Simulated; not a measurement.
Computed with an electronic-structure code, DFT PBE, scalar-relativistic, plane waves, PAW. Each cell gets a short relaxation within its symmetry: 420 eV, a coarse mesh through Γ, smearing of 0.2 eV, at most 16 steps to 0.08 eV/Å and 0.8 GPa. No spin polarisation. Energies are free energies per atom, good to about 0.1 eV/atom between metallic cells, end volumes are rough, and groups of ends are read at 0.1 Å.

The elements of Sn3GeP can share one set of fixed sites in Pm-3m (No. 221) in more than one way. Two unrelaxed cells with guessed sizes:

First order: Sn on 3c; Ge on 1b; P on 1a.

```
CELL_PARAMETERS angstrom
5.09323 0.00000 0.00000
0.00000 5.09323 0.00000
0.00000 0.00000 5.09323
ATOMIC_POSITIONS crystal
Sn 0.00000 0.50000 0.50000
Sn 0.50000 0.00000 0.50000
Sn 0.50000 0.50000 0.00000
Ge 0.50000 0.50000 0.50000
P 0.00000 0.00000 0.00000
```

Second order: Sn on 3c; Ge on 1a; P on 1b.

```
CELL_PARAMETERS angstrom
5.29093 0.00000 0.00000
0.00000 5.29093 0.00000
0.00000 0.00000 5.29093
ATOMIC_POSITIONS crystal
Sn 0.00000 0.50000 0.50000
Sn 0.50000 0.00000 0.50000
Sn 0.50000 0.50000 0.00000
Ge 0.00000 0.00000 0.00000
P 0.50000 0.50000 0.50000
```

Problem. Which order of the elements ends lower, and by how much?

Solution. The second ends lower, by about 0.36 eV/atom. Both keep their space group. The first ends at 30.4 Å³/atom with a = 5.337 Å. Sn is surrounded by 2 Ge at 2.67 Å, 4 P at 3.77 Å and 8 Sn at 3.77 Å; around Ge lie 6 Sn at 2.67 Å; around P lie 12 Sn at 3.77 Å (long contacts). The second ends at 29.6 Å³/atom with a = 5.291 Å. Sn is surrounded by 2 P at 2.65 Å, 4 Ge at 3.74 Å and 8 Sn at 3.74 Å; around Ge lie 12 Sn at 3.74 Å (long contacts); P has 6 Sn at 2.65 Å. The lowest end of the whole screen lies 0.50 eV/atom under the better of the two.

Both are trial structures, held by their symmetry.

Run times: of two of the runs behind this (PBE cell relaxation; inputs of 5 atoms), the shorter took 2.5 s of wall time and the longer 3.9 s, on one thread of Intel Xeon 6975P-C (Granite Rapids). Launch command: `dft run input.yaml --threads 1 --pin off --max-ram 2560MiB --backend cpu --events-out ev --progress --plain --runs-dir out`. The hosts were shared, and the program was a development build.
